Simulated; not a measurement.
Theory: DFT PBE, scalar-relativistic, plane waves, PAW. All cells share a 420 eV cutoff and Γ-centred k meshes spaced at most about 0.3 Å⁻¹ (about 0.25 or finer for metals, 2π included). No spin polarisation.

Temperature and zero-point effects are left out.

Problem. Which of these relaxed structures of Ca4Si3N is the lowest in energy?
A.

```
CELL_PARAMETERS angstrom
3.80178 0.00000 0.00000
0.00000 10.20196 0.00000
0.00000 0.00000 4.63665
ATOMIC_POSITIONS crystal
Ca 0.00000 0.29092 0.76008
Ca 0.50000 0.00000 0.75566
Ca 0.00000 0.70908 0.76008
Ca 0.50000 0.50000 0.33580
Si 0.50000 0.17940 0.25752
Si 0.00000 0.00000 0.25355
Si 0.50000 0.82060 0.25752
N 0.00000 0.50000 0.61980
```

B.

```
CELL_PARAMETERS angstrom
3.74806 0.00000 0.00000
0.00000 4.44411 0.00000
0.00000 0.00000 10.27898
ATOMIC_POSITIONS crystal
Ca 0.50000 0.50000 0.86114
Ca 0.00000 0.50000 0.12631
Ca 0.00000 0.00000 0.66607
Ca 0.50000 0.00000 0.35943
Si 0.00000 0.50000 0.43221
Si 0.50000 0.50000 0.57902
Si 0.50000 0.00000 0.03592
N 0.00000 0.00000 0.93990
```

Solution. A. The other, B, lies 67 meV/atom higher. Forms: A Pmm2; B Pmm2. Counting Ca or Si atoms around N (for each partner element, those within 1.25 times its shortest distance or 1.15 times the sum of covalent radii, where it is the nearest in units of that sum or under 1.3): A has N 4; B has N 9. B holds Si–Si chains (shortest 2.41 Å); in A the shortest Si–Si distance is 2.64 Å, near bonding range too. Both come from invented guesses. The lowest form computed isn't among them: it has space group P4mm (No. 99), 23.0 Å³/atom and lies 36 meV/atom below the best shown.

A magnetic state wasn't ruled out in cells without spin, among them Pmm2 at 22.5 Å³/atom, Pmm2 at 21.4 Å³/atom. Cells relaxed within their symmetry can be saddle points. Some candidate types were left out of the draw beforehand, so a known form may be missing.
